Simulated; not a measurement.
The numbers come from plane-wave PAW DFT: PBE, no spin polarisation, 420 eV, 6×6×4 Γ-centred k points, cold occupations (width 0.1997 eV). Nothing was relaxed.

Computed maps in the lattice plane spanned by b (left to right, 4.85 Å, 15 points from zero) and c (bottom to top, 7.94 Å, 24 points from zero), 90° apart, at height 0.000 along a. The fields are smooth PAW ones with compensation charges, not the true ones near nuclei.

Valence density. Digits on a logarithmic scale: 0 up to 0.03 e/Å³, each further digit a factor of 1.6, 9 from 1.3 e/Å³ up:
```
112334555543321
222234444443222
554333344333345
996422333322469
999532222223599
999632222223699
999632222223699
997433333333479
654333444433345
322334455443322
122334555543322
112334555543321
112334555543321
222234444443222
554333344333345
996422333322469
999532222223599
999632222223699
999632222223699
997433333333479
654333444433345
322334455443322
122334555543322
112334555543321
```

Problem. The cell is CaCdSn. Which atoms lie within 0.2 Å of this plane, and where (fractions of b and c)?

Solution. Ca at (0.00, 0.25), Ca at (0.00, 0.75). The whole cell:
```
CELL_PARAMETERS angstrom
4.84643 0.00000 0.00000
-2.42322 4.19714 0.00000
0.00000 0.00000 7.94170
ATOMIC_POSITIONS crystal
Ca 0.00000 0.00000 0.24700
Ca 0.00000 0.00000 0.74700
Cd 0.33330 0.66670 0.05180
Cd 0.66660 0.33330 0.55180
Sn 0.33330 0.66670 0.46700
Sn 0.66660 0.33330 0.96700
```

Origin: a known structure type with other elements, at an estimated volume, so it need not be a known compound. Caveats: wide smearing.

Timing: the run behind this (6 atoms in its input) took 86 s on one thread (processor not recorded). The program was a development build.
